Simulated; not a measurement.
**WF₃: competing structures**

These are results of DFT PBE, scalar-relativistic, plane waves, PAW, not measurements. All cells share a 420 eV cutoff and Γ-centred k meshes spaced at most about 0.3 Å⁻¹ (about 0.25 or finer for metals, 2π included). Spin is collinear in cells that carry moments; the others ran without spin or lost their moments.

The zero of energy is the elements' standard structures at the same level (F₂ as a molecule); no fitted shifts are applied.

All energies are static (0 K, no zero-point motion). Larger cells and other orderings weren't all tried, so the list isn't exhaustive. The k mesh leaves some 4 meV/atom of noise in the energy of each metallic cell. No dispersion correction is applied, so the spacing and binding between layers, chains or molecules are poorly described (C2/m, Immm, P2_1/m), and this can change margins and order among such cells. Spin–orbit coupling, which can matter for W, is left out. Kohn–Sham gaps at this level usually fall short of measured ones. In Immm an odd number of electrons in the primitive cell allows no gap without spin; a larger cell or a magnetic state could open one. A magnetic state wasn't ruled out in cells without spin, among them Immm, P2_1/m. Another magnetic order may lie lower.

Invented guesses were relaxed alike, and ends that match in structure, energy and magnetic state were merged. ΔE counts from the first row. Coordination counts F atoms around W (those within 1.25 times the shortest such distance or 1.15 times the sum of covalent radii, 1.27 where that leaves under three; a plus sign parts nearer from farther groups). The ends were matched against large subsets of the Crystallography Open Database and the Materials Project, so a missing match doesn't prove that a structure is unreported.

| # | reached from | type and space group | atoms | Å³/atom | coordination | ΔE (meV/atom) | gap on mesh (eV) | moments | in databases |
| --- | --- | --- | --- | --- | --- | --- | --- | --- | --- |
| 1 | a cell proposed by chemical analogy | C2/m (No. 12) | 8 | 14.0 | W 6 | 0 | 0.52 | none | no match |
| 2 | random cell | Immm (No. 71) | 4 | 16.3 | W 2+2 | 147 | 0.00 | none | no match |
| 3 | ZrTe3 type (P2_1/m) | P2_1/m (No. 11) | 8 | 14.9 | W 7 | 234 | 0.00 | none | no match |
| 4 | SnF3 type (Fm-3m), changed on relaxing | ReO3, Pm-3m (No. 221) | 4 | 17.9 | W 6 | 288 | 0.24 | parallel, 1.5 μB | no match |
| 5 | anti-Na3As type (P6_3/mmc) | P6_3/mmc (No. 194) | 8 | 11.6 | W 2+3 | 746 | 0.00 | parallel, 1.5 μB | no match |
| 6 | CdAu3 type (I4/mmm) | I4/mmm (No. 139) | 4 | 10.3 | W 12 | 1192 | 0.00 | parallel, 2.0 μB | no match |
| 7 | PrMg3 type (Fm-3m) | BiF3 (D0_3), Fm-3m (No. 225) | 4 | 10.3 | W 8+6 | 1198 | 0.00 | parallel, 2.0 μB | no match |
| 8 | random cell | Pm-3m (No. 221) | 4 | 10.2 | W 12 | 1285 | 0.00 | parallel, 1.9 μB | no match |

The lowest: Space group C2/m (No. 12), monoclinic, a = 4.611 Å, b = 7.987 Å, c = 6.287 Å, β = 104.2°. W has 6 F at 2.07 Å and 3 W at 2.66 Å; around F on a site of symmetry m lie 2 W at 2.07 Å; F on a site of symmetry 1 is surrounded by 2 W at 2.07 Å. Its energy over the elements is −2.084 eV/atom. Whether it is stable depends on the other phases of the system, which aren't compared here. An observed structure of this formula, if there is one, may be missing.

```
W F
1.0
     2.30558   -3.99330    0.00000
     2.30558    3.99330    0.00000
    -1.54618    0.00000    6.09369
W F
2 6
Direct
  0.16665 0.83335 0.00000
  0.83335 0.16665 0.00000
  0.75294 0.75294 0.77326
  0.24706 0.24706 0.22674
  0.57612 0.90519 0.22690
  0.09481 0.42388 0.77309
  0.42388 0.09481 0.77309
  0.90519 0.57612 0.22690
```

The second: Space group Immm (No. 71), orthorhombic, a = 2.675 Å, b = 4.085 Å, c = 11.940 Å. Around W lie 2 F at 1.87 Å, 2 F at 2.04 Å and 2 W at 2.67 Å; F on a site of symmetry mmm has 2 W at 2.04 Å; F on a site of symmetry mm2 has 1 W at 1.87 Å. Counting F atoms around W, the first has W 6 and the second has W 2+2. Cells relaxed within their symmetry can be saddle points. Some structure types and database cells were kept out of the candidates from the start, so a known form may be missing.
